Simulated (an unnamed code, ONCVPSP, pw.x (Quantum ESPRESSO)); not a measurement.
From atom to crystal: ONCV potential for iridium

```
Element                 : iridium (Ir)
Generator               : ONCVPSP 4.0.1.1 (patched build)
Type                    : optimised norm-conserving Vanderbilt (ONCV)
Functional              : PBE
Relativity              : scalar-relativistic
Frozen core             : [Kr] 4d10 4f14
Valence charge          : 17
Reference configuration : 5s2 5p6 5d7 6s1 (charge +1)
Partial waves           : 5s+6s: rc 1.75 bohr, ncon 4, nbas 8, qcut 5.5 1/bohr, 2 projectors; 5p: rc 1.50 bohr, ncon 4, nbas 7, qcut 10.8 1/bohr, 3 projectors, debl 3.2 Ha; 5d: rc 1.45 bohr, ncon 4, nbas 8, qcut 7.3 1/bohr, 2 projectors, debl 0.6 Ha; f scattering state at 0.22 Ha: rc 1.45 bohr, ncon 4, nbas 7, qcut 8 1/bohr, 1 projector
Local potential         : polynomial inside 1.10 bohr (lpopt 3, dvloc0 3 Ha)
Core correction         : none
```

Crystal test: bcc Ir in pw.x 7.5, no spin, 15³ k-points, Fermi–Dirac smearing 0.01 Ry, cutoffs 100/400 Ry. The lattice is a test structure that the element need not adopt, and mesh and smearing are coarse.

pw.x input:

```
&control
  calculation='scf', prefix='x', pseudo_dir='./', outdir='./tmp', tstress=.true., disk_io='low'
/
&system
  ibrav=0, nat=1, ntyp=1, ecutwfc=100, ecutrho=400, nbnd=17,
  occupations='smearing', smearing='fd', degauss=0.01
/
&electrons
  conv_thr=1e-09, mixing_beta=0.4, electron_maxstep=70
/
ATOMIC_SPECIES
Ir 1.0 Ir.UPF
CELL_PARAMETERS angstrom
  -1.55908641 1.55908641 1.55908641
  1.55908641 -1.55908641 1.55908641
  1.55908641 1.55908641 -1.55908641
ATOMIC_POSITIONS crystal
Ir 0.0000 0.0000 0.0000
K_POINTS automatic
15 15 15 0 0 0
```

```bash
pw.x < Ir.scf.in > Ir.scf.out
```

**Question.** How does the run end?

**Answer.** It converges; the pressure is -2.38 GPa against -1.43 GPa from all-electron LAPW.  The log shows:

```
     scf convergence threshold =      1.0E-09
     Exchange-correlation= PBE
     number of k points=   120  Fermi-Dirac smearing, width (Ry)=  0.0100
     iteration #  1     ecut=   100.00 Ry     beta= 0.40
     total energy              =    -211.30337376 Ry
     estimated scf accuracy    <       1.05648321 Ry
     iteration #  2     ecut=   100.00 Ry     beta= 0.40
     total energy              =    -211.42123983 Ry
     estimated scf accuracy    <       0.03690383 Ry
     iteration #  3     ecut=   100.00 Ry     beta= 0.40
     total energy              =    -211.43129239 Ry
     estimated scf accuracy    <       0.00059579 Ry
     iteration #  4     ecut=   100.00 Ry     beta= 0.40
     total energy              =    -211.43138973 Ry
     estimated scf accuracy    <       0.00012205 Ry
     iteration #  5     ecut=   100.00 Ry     beta= 0.40
     total energy              =    -211.43139944 Ry
     estimated scf accuracy    <       0.00000173 Ry
     iteration #  6     ecut=   100.00 Ry     beta= 0.40
     total energy              =    -211.43139948 Ry
     estimated scf accuracy    <       0.00000255 Ry
     iteration #  7     ecut=   100.00 Ry     beta= 0.40
     total energy              =    -211.43140009 Ry
     estimated scf accuracy    <       0.00000002 Ry
     iteration #  8     ecut=   100.00 Ry     beta= 0.40
     total energy              =    -211.43140010 Ry
     estimated scf accuracy    <       0.00000001 Ry
     iteration #  9     ecut=   100.00 Ry     beta= 0.40
     the Fermi energy is    23.5086 ev
!    total energy              =    -211.43140010 Ry
     estimated scf accuracy    <          1.0E-11 Ry
     smearing contrib. (-TS)   =      -0.00964863 Ry
     The total energy is F=E-TS. E is the sum of the following terms:
     one-electron contribution =     -43.09321200 Ry
     hartree contribution      =      31.20003801 Ry
     xc contribution           =     -21.04070633 Ry
     ewald contribution        =    -178.48787115 Ry
     convergence has been achieved in   9 iterations
          total   stress  (Ry/bohr**3)                   (kbar)     P=      -23.75
```

One of the runs behind this, made with ONCVPSP, took 5.5 s (wall time) on one thread of Intel Xeon Platinum 8488C. The command was `oncvpsp.x < Ir.dat > Ir.out`. The host was shared with other jobs, which can slow a run.
